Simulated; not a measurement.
# Stability of a relaxed cell of B$_{3}$Ir$_{4}$

Atoms and cell were relaxed at zero pressure (6.6 % in volume from the start). The relaxed cell:

```yaml
crystal:
  lattice:
    - [3.31691, 2.70362, 0.06030]
    - [3.31691, -2.70362, 0.06030]
    - [1.71561, 0.00000, -8.72241]
  atoms:
    - { symbol: B, position: [0.18138, 0.29073, 0.56721] }
    - { symbol: B, position: [0.70927, 0.81862, 0.93279] }
    - { symbol: B, position: [0.81862, 0.70927, 0.43279] }
    - { symbol: B, position: [0.29073, 0.18138, 0.06721] }
    - { symbol: Ir, position: [0.79743, 0.66427, 0.71073] }
    - { symbol: Ir, position: [0.33573, 0.20257, 0.78927] }
    - { symbol: Ir, position: [0.20257, 0.33573, 0.28927] }
    - { symbol: Ir, position: [0.66427, 0.79743, 0.21073] }
    - { symbol: B, position: [0.89223, 0.10777, 0.75000] }
    - { symbol: B, position: [0.10777, 0.89223, 0.25000] }
    - { symbol: Ir, position: [0.28817, 0.78244, 0.48511] }
    - { symbol: Ir, position: [0.21756, 0.71183, 0.01489] }
    - { symbol: Ir, position: [0.71183, 0.21756, 0.51489] }
    - { symbol: Ir, position: [0.78244, 0.28817, 0.98511] }
```

Space group C2/c (No. 15); conventional cell a = 6.635 Å, b = 5.407 Å, c = 8.890 Å, α = 90.00°, β = 100.09°, γ = 90.00°.

Computed with plane-wave PAW DFT: r2SCAN, 500 eV cutoff, 4×4×3 Γ-centred mesh, fermi-dirac occupations of width 0.014 eV. Spin: none; no U, no spin-orbit coupling.

What is its formation energy?

0.004 eV an atom at 0 K against the elements' lowest computed crystals and the free molecules of gases, with no empirical correction.

Does it lie on the convex hull?

Among the phases that we computed and relaxed alike, the lowest mixture with other formulas is 14 % Ir + 86 % BIr (shares of atoms). The cell lies 186 meV an atom above it, so it would gain by splitting into them.

The start was: a known structure type with other elements put in, at an estimated volume. An invented cell need not be a known compound.

Caveats: differences under 20 meV an atom lie within the error of meshes and cutoff; no moments were allowed, so a magnetic state may lie lower; the k mesh is coarse if the cell is a metal; the relaxation keeps the start's symmetry, so a distorted cell may lie lower; no spin-orbit coupling, which can move compounds of heavy elements by tens of meV.

Run time: the run behind this (14 atoms in its input) took 4.2 min on 2 threads of Intel Xeon 6975P-C (Granite Rapids), with a peak memory of 0.97 GiB. The command was `dft run input.yaml --threads 2 --pin off --max-ram 3584MiB --backend cpu --events-out ev --progress --plain --runs-dir out`. The host was shared with other jobs. The program was a development build.
